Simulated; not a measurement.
Theory: DFT PBE, scalar-relativistic, plane waves, PAW. All cells share a 420 eV cutoff and Γ-centred k meshes spaced about 0.3 Å⁻¹ or finer (0.25 for metals, 2π included). No spin polarisation.

Temperature and zero-point effects are left out.

Compare these two cells of Cd3O, each relaxed at this level.

A.

```
CELL_PARAMETERS angstrom
5.29227 0.00000 0.00000
-2.64613 4.58324 0.00000
0.00000 0.00000 6.28040
ATOMIC_POSITIONS crystal
Cd 0.34732 0.00000 0.25000
Cd 0.00000 0.34732 0.25000
Cd 0.65268 0.65268 0.25000
Cd 0.65268 0.00000 0.75000
Cd 0.00000 0.65268 0.75000
Cd 0.34732 0.34732 0.75000
O 0.00000 0.00000 0.00000
O 0.00000 0.00000 0.50000
```

B.

```
CELL_PARAMETERS angstrom
-1.63485 2.59035 4.54488
1.63485 -2.59035 4.54488
1.63485 2.59035 -4.54488
ATOMIC_POSITIONS crystal
Cd 0.18475 0.18475 0.00000
Cd 0.81525 0.81525 0.00000
Cd 0.50000 0.50000 0.00000
O 0.00000 0.50000 0.50000
```

Question: Which would you expect to be lower, and how large is the difference?

Answer: A is lower, by 67 meV/atom. A has space group P6_3/mcm (No. 193), 19.0 Å³/atom and no gap on its mesh; B has space group Immm (No. 71), 19.2 Å³/atom and no gap. Counting Cd atoms around O (those within 1.25 times the shortest such distance or 1.15 times the sum of covalent radii, 1.27 where that leaves under three; a plus sign parts nearer from farther groups), A has O 6 and B has O 4+2. Both come from trial cells of a structure search.

Trial moments fell under 0.15 μB along the way in P6_3/mcm and Immm; another start might hold them. With atoms moved at random, A came back. B had no clear such test and can be a saddle point.

Wall time of the runs, where recorded: PBE single point (4 runs, 4 to 8 atoms), 27 to 47 s each on one thread; PBE cell relaxation (2 runs, 4 to 8 atoms), 85 s to 8.4 min each on one thread; PBE phonon run, 7.3 min on 3 threads. They ran on AMD EPYC 7R43 (Zen 3). Launch command of the longest: `dft run input.yaml --threads 1 --pin off --max-ram 2560MiB --backend cpu --events-out ev --progress --plain --runs-dir out`. This isn't a like-for-like benchmark. The hosts were shared, and the program was a development build.
